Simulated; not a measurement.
All numbers below come from an electronic-structure code, DFT PBE, scalar-relativistic, plane waves, PAW. All cells share a 420 eV cutoff and Γ-centred k meshes spaced at most about 0.3 Å⁻¹ (2π included). No spin polarisation.

These are static total energies at zero pressure.

Compare these two cells of Be₂CdSe₃, each relaxed at this level.

A.

```xyz
6
Lattice="3.8637 0.0000 0.0000 -1.9319 3.3461 0.0000 0.0000 0.0000 9.7701" Properties=species:S:1:pos:R:3 pbc="T T T"
Be    0.0000    2.2307    3.4342
Be    1.9319    1.1154    6.3595
Cd    0.0000    0.0000    0.1086
Se    1.9319    1.1154    8.5648
Se    0.0000    0.0000    2.7396
Se    0.0000    2.2307    5.6610
```

B.

```xyz
12
Lattice="5.8219 -3.3670 0.0000 5.8219 3.3670 0.0000 0.0000 0.0000 6.3245" Properties=species:S:1:pos:R:3 pbc="T T T"
Be    3.8115    1.0683    3.2064
Be    3.8115   -1.0683    0.0442
Be    7.8324   -1.0683    0.0442
Be    7.8324    1.0683    3.2064
Cd    5.8219    2.1761    0.0229
Cd    5.8219   -2.1761    3.1852
Se    8.0384    0.9842    5.4691
Se    3.6054    0.9842    5.4691
Se    5.8219   -1.9328    5.8368
Se    3.6054   -0.9842    2.3069
Se    8.0384   -0.9842    2.3069
Se    5.8219    1.9328    2.6745
```

Question: Which form is favoured at zero pressure, and by what margin per atom?

Answer: B is lower, by 86 meV/atom. A has Be and Cd ordered on zinc blende sites, space group P3m1 (No. 156), 21.1 Å³/atom and a gap of 1.44 eV on its mesh; B has Be and Cd ordered on wurtzite sites, space group Cmc2_1 (No. 36), 20.7 Å³/atom and a gap of 2.35 eV. Counting Se atoms around Be and Cd (those within 1.25 times the shortest such distance or 1.15 times the sum of covalent radii, 1.27 where that leaves under three), A and B both have Be 4, Cd 4. Both come from invented guesses.

Kohn–Sham gaps at this level usually fall short of measured ones. Cells relaxed within their symmetry can be saddle points.
